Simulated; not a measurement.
The calculation used an electronic-structure code, DFT PBE, scalar-relativistic, plane waves, PAW. All cells share a 420 eV cutoff and Γ-centred k meshes spaced about 0.3 Å⁻¹ or finer (0.25 for metals, 2π included). No spin polarisation.

These relaxed cells of Sc2GaN3 both derive from the rock-salt structure, more or less distorted, and differ in how Sc and Ga are arranged on its sites.

Cell 1.

```
Sc Ga N
1.0
    -1.57776    1.57776    6.63602
     1.57776   -1.57776    6.63602
     1.57776    1.57776   -6.63602
Sc Ga N
2 1 3
Direct
  0.66305 0.66305 0.00000
  0.33694 0.33694 0.00000
  0.00000 0.00000 0.00000
  0.16406 0.16406 0.00000
  0.83594 0.83594 0.00000
  0.50000 0.50000 0.00000
```

Cell 2.

```
Sc Ga N
1.0
     3.15641    0.00000    0.00000
    -1.57820    2.73353    0.00000
     0.00000    0.00000    7.57612
Sc Ga N
2 1 3
Direct
  0.66667 0.33333 0.32666
  0.33333 0.66667 0.67334
  0.00000 0.00000 0.00000
  0.33333 0.66667 0.15808
  0.00000 0.00000 0.50000
  0.66667 0.33333 0.84192
```

**Question.** Which ordering is lower in energy, and by how much?

**Answer.** Cell 2 (P-3m1) is lower; cell 1 (I4/mmm) lies 24 meV/atom higher. Cell 2, 10.9 Å³/atom, gap 0.84 eV on its mesh: Sc is surrounded by 6 N at 2.23–2.25 Å and 3 Ga at 3.07 Å; Ga is surrounded by 6 N at 2.18 Å and 6 Sc at 3.07 Å; N on a site of symmetry 3m is surrounded by 3 Ga at 2.18 Å and 3 Sc at 2.23 Å; N on a site of symmetry -3m is surrounded by 6 Sc at 2.25 Å. Cell 1, 11.0 Å³/atom, gap 0.48 eV on its mesh: around Sc lie 6 N at 2.16–2.29 Å and 4 Ga at 3.11 Å; around Ga lie 6 N at 2.18–2.23 Å and 8 Sc at 3.11 Å; N on a site of symmetry 4mm has 1 Ga at 2.18 Å and 5 Sc at 2.23–2.29 Å; N on a site of symmetry 4/mmm is surrounded by 2 Sc at 2.16 Å and 4 Ga at 2.23 Å.

Kohn–Sham gaps at this level usually fall short of measured ones. With atoms moved at random, cell 1 and cell 2 came back. Other orderings may lie lower.

Cost: 3 of the runs behind this (PBE cell relaxation; inputs of 6 to 12 atoms) took 43 s to 17 min of wall time each, on one thread of Arm Neoverse V1. Launch command: `dft run input.yaml --threads 1 --pin off --max-ram 2560MiB --backend cpu --events-out ev --progress --plain --runs-dir out`. The hosts were shared, so the times are rough. The program was a development build.
